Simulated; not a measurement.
Si: energy above lowest point and pressure against volume per atom

Results calculated with a development build, not measured. Equation of state of a cubic crystal from periodic Kohn-Sham density functional theory without spin; pressure of the converged LAPW basis.

Cell of the first row (space group Fd-3m, No. 227):
```
Si
1.0
      0.0000     2.6601     2.6601
      2.6601     0.0000     2.6601
      2.6601     2.6601     0.0000
Si
2
Direct
  0.00000 0.00000 0.00000
  0.25000 0.25000 0.25000
```

Settings of every row: formula Si; structure type diamond; functional r2SCAN; spin treatment none; k mesh 11x11x11; occupation method fermi-dirac; occupation width 0.1 eV; datasets all-electron LAPW; dirac inner shells no; nucleus point.

| row | volume per atom (Å³) | energy above lowest point (meV/atom) | pressure (GPa) |
| --- | --- | --- | --- |
| 1 | 18.824 | ? | ? |
| 2 | 19.438 | 8.34 | 3.865 |
| 3 | 20.052 | 0 | 0.578 |
| 4 | 20.665 | 3.31 | -2.227 |
| 5 | 21.279 | 16.55 | -4.618 |

Question: what energy above lowest point and pressure should row 1 give?

Worked fit of energy above lowest point. Take u = (V_r/V)^(2/3) − 1 with V_r = 20.358 Å³ an atom, which is twice the finite (Eulerian) strain; such expansions in the strain, on which the Birch-Murnaghan equation of state is built, carry the rest volume and the bulk modulus. The shown rows have u = 0.03131, 0.01015, -0.00993, -0.02907. Least squares give energy above lowest point = 0.312 − 166.37 × u + 13498.1 × u² meV/atom; a straight line predicts inner rows, each left out in turn, worse (root mean square 7.8 against 0.032 meV/atom). The rows lie off it by 0.00, -0.01, 0.01, -0.01. Its lowest point lies at u = 0.0062, or V = 20.17 Å³ an atom, and the curvature there gives the bulk modulus at fixed shape and fractions, B = (4/9)(1 + u)² E″(u)/V = 96.5 GPa. The withheld row has u = 0.05362, so the fit gives 0.312 − 166.37 × (0.05362) + 13498.1 × (0.05362)² = 30.20 meV/atom.

The calculation gave 30.31 meV/atom. The fit lies 0.11 meV/atom (0.36 % of the column's range) below it; its largest miss of a shown row is 0.01 meV/atom. This row lies beyond the range of the fit.

Worked fit of pressure. Take u = (V_r/V)^(2/3) − 1 with V_r = 20.358 Å³ an atom, which is twice the finite (Eulerian) strain; such expansions in the strain, on which the Birch-Murnaghan equation of state is built, carry the rest volume and the bulk modulus. The shown rows have u = 0.03131, 0.01015, -0.00993, -0.02907. Least squares give pressure = −0.878 + 139.643 × u + 378.11 × u² GPa; a straight line predicts inner rows, each left out in turn, worse (root mean square 0.22 against 0.00078 GPa). All shown rows lie on it to the printed digit. The pressure vanishes at u = 0.0062, or V = 20.17 Å³ an atom, and there the bulk modulus at fixed shape and fractions is B = −V dP/dV = (2/3)(1 + u) dP/du = 96.8 GPa. The withheld row has u = 0.05362, so the fit gives −0.878 + 139.643 × (0.05362) + 378.11 × (0.05362)² = 7.697 GPa.

The calculation gave 7.71 GPa. The fit lies 0.013 GPa (0.11 % of the column's range) below it; its largest miss of a shown row is 0.000 GPa. This row lies beyond the range of the fit.
